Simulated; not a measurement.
Theory: DFT PBE, scalar-relativistic, plane waves, PAW. All cells share a 420 eV cutoff and Γ-centred k meshes spaced at most about 0.3 Å⁻¹ (about 0.25 or finer for metals, 2π included). No spin polarisation in the final relaxations.

Temperature and zero-point effects are left out.

Compare these two cells of W3C, each relaxed at this level.

1.

```
W C
1.0
     4.27728    0.00000    0.00000
    -2.13864    3.70423    0.00000
     0.00000    0.00000    3.98996
W C
3 1
Direct
  0.00000 0.00000 0.50000
  0.33333 0.66667 0.00000
  0.66667 0.33333 0.00000
  0.00000 0.00000 0.00000
```

2.

```
W C
1.0
     3.82634    0.00000    0.00000
     0.00000    3.82634    0.00000
     0.00000    0.00000    3.82634
W C
3 1
Cartesian
  0.0000 1.9132 1.9132
  1.9132 0.0000 1.9132
  1.9132 1.9132 0.0000
  0.0000 0.0000 0.0000
```

Question: Which form is favoured at zero pressure, and by what margin per atom?

Answer: Cell 1 is lower, by 50 meV/atom. Cell 1 has space group P6/mmm (No. 191), 15.8 Å³/atom and no gap on its mesh; cell 2 has the Cu3Au (L1_2) type, space group Pm-3m (No. 221), 14.0 Å³/atom and no gap. Counting W atoms around C (those within 1.25 times the shortest such distance or 1.15 times the sum of covalent radii, 1.27 where that leaves under three; a plus sign parts nearer from farther groups), cell 1 has C 2+6 and cell 2 has C 12. The lower one is the more open, so pressure narrows the difference. Even the lower one lies +1.41 eV/atom against the reference forms of the elements (uncorrected), so neither is stable at this level. In cell 1, W on a site of symmetry 6/mmm has 2 C at 1.99 Å and 12 W at 3.17 Å; W on a site of symmetry -6m2 has 3 C at 2.47 Å, 3 W at 2.47 Å and 6 W at 3.17 Å; C is surrounded by 2 W at 1.99 Å and 6 W at 2.47 Å. In cell 2, W has 4 C at 2.71 Å and 8 W at 2.71 Å; C is surrounded by 12 W at 2.71 Å. Both come from invented guesses. A third cell relaxed alike, in Pm-3m, lies 269 meV/atom below the lower of the two.

Spin–orbit coupling, which can matter for W, is left out. A magnetic state wasn't ruled out in cells without spin, among them P6/mmm. Cells relaxed within their symmetry can be saddle points.

Timing: 3 of the runs behind this (PBE cell relaxation; inputs of 4 atoms) took 52 s to 2.8 min of wall time each, on one thread of Intel Xeon at 2.5 GHz (Skylake/Cascade Lake). Launch command: `dft run input.yaml --threads 1 --pin off --max-ram 2560MiB --backend cpu --events-out ev --progress --plain --runs-dir out`. The hosts were shared, so the times are rough. The program was a development build.
